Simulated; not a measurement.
# Relaxing BeV₃

Level of theory: DFT PBE, scalar-relativistic, plane waves, PAW. Cutoff 420 eV, Γ-centred k mesh, Gaussian smearing, no spin polarisation in the final step.

The start puts BeV₃ on the A15 structure type (Pm-3n, No. 223), with Be in place of Si, V in place of Cr, at a guessed volume.

```xyz
8
Lattice="4.5778 0.0000 0.0000 0.0000 4.5778 0.0000 0.0000 0.0000 4.5778" Properties=species:S:1:pos:R:3 pbc="T T T"
Be    0.0000    0.0000    0.0000
Be    2.2889    2.2889    2.2889
V     0.0000    2.2889    1.1444
V     0.0000    2.2889    3.4333
V     1.1444    0.0000    2.2889
V     3.4333    0.0000    2.2889
V     2.2889    3.4333    0.0000
V     2.2889    1.1444    0.0000
```

Steps on the 8×8×8 mesh (8 atoms). 3 of 4 steps are shown, and the free energy counts from the last. Trial steps that were taken back and renewals of the plane-wave basis can be among the rows.

```json
{"step": "1", "ΔF (meV/atom)": "3.2", "V (Å³/atom)": "11.99", "P (GPa)": "3.86"}
{"step": "2", "ΔF (meV/atom)": "0.2", "V (Å³/atom)": "12.25", "P (GPa)": "0.12"}
{"step": "4", "ΔF (meV/atom)": "0.0", "V (Å³/atom)": "12.26", "P (GPa)": "0.01"}
```

A final relaxation ran on a 8×8×8 mesh. The relaxed crystal, Pm-3n (No. 223):

```cif
data_structure
_symmetry_space_group_name_H-M 'Pm-3n'
_symmetry_Int_Tables_number 223
_cell_length_a 4.6113
_cell_length_b 4.6113
_cell_length_c 4.6113
_cell_angle_alpha 90.000
_cell_angle_beta 90.000
_cell_angle_gamma 90.000
_cell_volume 98.05
loop_
_atom_site_label
_atom_site_type_symbol
_atom_site_symmetry_multiplicity
_atom_site_Wyckoff_symbol
_atom_site_fract_x
_atom_site_fract_y
_atom_site_fract_z
_atom_site_occupancy
Be1 Be 2 a 0.00000 0.00000 0.00000 1
V1 V 6 c 0.00000 0.50000 0.25000 1
```

For BeV₃, the volume per atom is 12.26 Å³. The density is 5.48 g/cm³ and the energy over the elements is 0.00 eV/atom. The gap on the 8×8×8 mesh is 0 eV (a metal).

Energies over the elements count from the elements' standard structures at the same level, with no empirical corrections.

The final run used a 8×8×8 mesh on its 8-atom cell and 0.10 eV smearing. For metals, differences of a few meV/atom aren't resolved.

A structure relaxed within its symmetry needn't be a true minimum.

Cost: 2 runs of about 1.2 core-minutes in all, on Arm Neoverse V1 (shared hosts).